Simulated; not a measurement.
**TiSe under changes of volume**

One of the cells (29.878 Å³/atom); the others are scaled copies at fixed shape and fractional positions:

```xyz
2
Lattice="0.0000 3.1030 3.1030 3.1030 0.0000 3.1030 3.1030 3.1030 0.0000" Properties=species:S:1:pos:R:3 pbc="T T T"
Ti    0.0000    0.0000    0.0000
Se    1.5515    1.5515    1.5515
```

The cell comes from a database or a generator and needn't be the stable form of this composition.

- Program: an electronic-structure code
- Functional: PBE
- Potentials or basis: built-in PAW
- Cutoff: 420 eV (not typed: the program's choice for these potentials)
- k mesh: 8 × 8 × 8
- Occupations: fermi-dirac, width 0.05 eV
- Spin: no spin polarisation

| volume (Å³/atom) | energy over the lowest point (meV/atom) | pressure (GPa) |
| --- | --- | --- |
| 28.085 | 0.00 | -8.2 |
| 28.683 | 32.29 | -8.9 |
| 29.280 | 66.77 | -9.4 |
| 29.878 | 103.14 | -9.9 |
| 30.475 | ? | ? |
| 31.073 | 180.46 | -10.6 |
| 31.670 | 220.97 | -10.9 |

**Question.** What does the run at 30.475 Å³/atom give?

**Answer.** Energy over the lowest point 141.11 meV/atom; pressure -10.3 GPa.

Worked out: A Birch-Murnaghan fit of order 3 (a polynomial in V^(-2/3)) to the other rows has no minimum within the range. It gives 141.08 meV/atom at 30.475 Å³/atom, against the run's 141.11, and -dE/dV = -10.4 GPa, against -10.3.

Energies are extrapolated to zero smearing.

Time and hardware: 7 timed runs behind this (PBE single point; inputs of 2 atoms) needed 1.7 to 2.6 s of wall time each (median 1.9 s), on one thread of Intel Xeon at 2.3 GHz. Launch command: `dft run input.yaml --threads 1 --pin off --max-ram 3584MiB --backend cpu --events-out ev --progress --plain --runs-dir out`. The hosts were shared, so the times are rough. The program was a development build.
